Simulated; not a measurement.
Two states of VO2

```yaml
crystal:
  lattice:
    - [4.57707, 0.00000, 0.00000]
    - [0.00000, 4.57707, 0.00000]
    - [0.00000, 0.00000, 3.00875]
  atoms:
    - { symbol: V, position: [0.00000, 0.00000, 0.00000] }
    - { symbol: V, position: [0.50000, 0.50000, 0.50000] }
    - { symbol: O, position: [0.30400, 0.30400, 0.00000] }
    - { symbol: O, position: [0.69600, 0.69600, 0.00000] }
    - { symbol: O, position: [0.80400, 0.19600, 0.50000] }
    - { symbol: O, position: [0.19600, 0.80400, 0.50000] }
```

Single point with r2SCAN, with U_eff = 5.91 eV on V d (all-electron-ortho-atomic projectors). Cutoff 500 eV, PAW datasets, 5×5×8 Γ-centred k mesh, fermi-dirac filling (width 0.0493 eV).

State A: V1 up, V2 up (collinear spin). State B: V1 up, V2 down (collinear spin).

Q: Which state is lower, and how do they differ?

A: State A is lower by 8.4 meV an atom at zero smearing.

```tsv
state	free energy (meV/atom)	largest moment in a small sphere (μB)	net moment (μB/cell)	gap on mesh (eV)	pressure (GPa)	largest force (eV/Å)
A	0.0	0.96	2.00	1.42	-10.1	0.33
B	8.4	0.90	0.00	1.95	-10.4	0.35
```

Origin: a known structure type with other elements, at an estimated volume, so it need not be a known compound. Caveats: atoms or cell far from equilibrium; an odd or shifted mesh can miss the band edges, so this level's true gap may be smaller.

Of two timed runs behind this (inputs of 6 atoms), the shorter needed 47 s of wall time and the longer 54 s, on one thread (processor not recorded). The program was a development build.
